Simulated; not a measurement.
Suppose Mn₂Co₃Ge takes space group Amm2 (No. 38), with Mn on 4d; Co on 4e and 2a; Ge on 2b.

Level of theory: DFT PBE, scalar-relativistic, plane waves, PAW. Cutoff 420 eV, Γ-centred mesh, Gaussian smearing, collinear spin.

Energies over the elements count from the elements' standard structures at the same level, with no fitted energy shifts.

Task: Predict the relaxed structure.

Result:

Space group Amm2 (No. 38). a = 4.134 Å, b = 7.578 Å, c = 4.333 Å, α = 90.00°, β = 90.00°, γ = 90.00°
```json
{"atom": "Mn", "site": "4d", "symmetry": "m..", "x": "0.0000", "y": "0.3276", "z": "0.2277"}
{"atom": "Co", "site": "4e", "symmetry": "m..", "x": "0.5000", "y": "0.3335", "z": "0.5433"}
{"atom": "Co", "site": "2a", "symmetry": "mm2", "x": "0.0000", "y": "0.0000", "z": "0.2280"}
{"atom": "Ge", "site": "2b", "symmetry": "mm2", "x": "0.5000", "y": "0.0000", "z": "0.5414"}
```

Mn is surrounded by 3 Mn at 2.47–2.61 Å, 7 Co at 2.48–2.53 Å and 2 Ge at 2.58 Å; Co on a site of symmetry m is surrounded by 4 Mn at 2.48–2.53 Å, 3 Ge at 2.50–2.53 Å and 5 Co at 2.51–2.55 Å; Co on a site of symmetry mm2 is surrounded by 2 Ge at 2.47 Å, 6 Mn at 2.48–2.53 Å and 4 Co at 2.55 Å; Ge has 8 Co at 2.47–2.53 Å and 4 Mn at 2.58 Å. Another local minimum with the same sites may exist.

Task: And its energy and gap?

Result: The energy over the elements is +0.02 eV/atom. The gap on the 10×10×10 mesh of the 6-atom cell is 0 eV (a metal). The net moment per atom is 1.02 μB and the moment by site is Mn 1.5 (×2); Co 1.1 (×2), 1.0 μB. The formation energy is too near zero to say whether this cell lies below the elements.

The last run used collinear spin and Gaussian smearing of 0.10 eV. The k mesh leaves some 4 meV/atom of noise in the energy of each metallic cell. The magnetic state reached may not be the lowest. Symmetry constrained the relaxation, so the result can be a saddle point. Site moments count only spheres around the atoms; the net moment includes the space between them.

Wall time of the runs with 6 atoms in the input, where recorded: PBE single point, 7.2 s; PBE cell relaxation (2 runs), 2 to 2.8 min each. They ran on 4 threads of Intel Xeon 6975P-C (Granite Rapids). Launch command: `dft run input.yaml --threads 4 --pin off --max-ram 8192MiB --backend cpu --events-out ev --progress --plain --runs-dir out`. The times give a sense of scale, and aren't a controlled comparison. The hosts were shared, and the program was a development build.
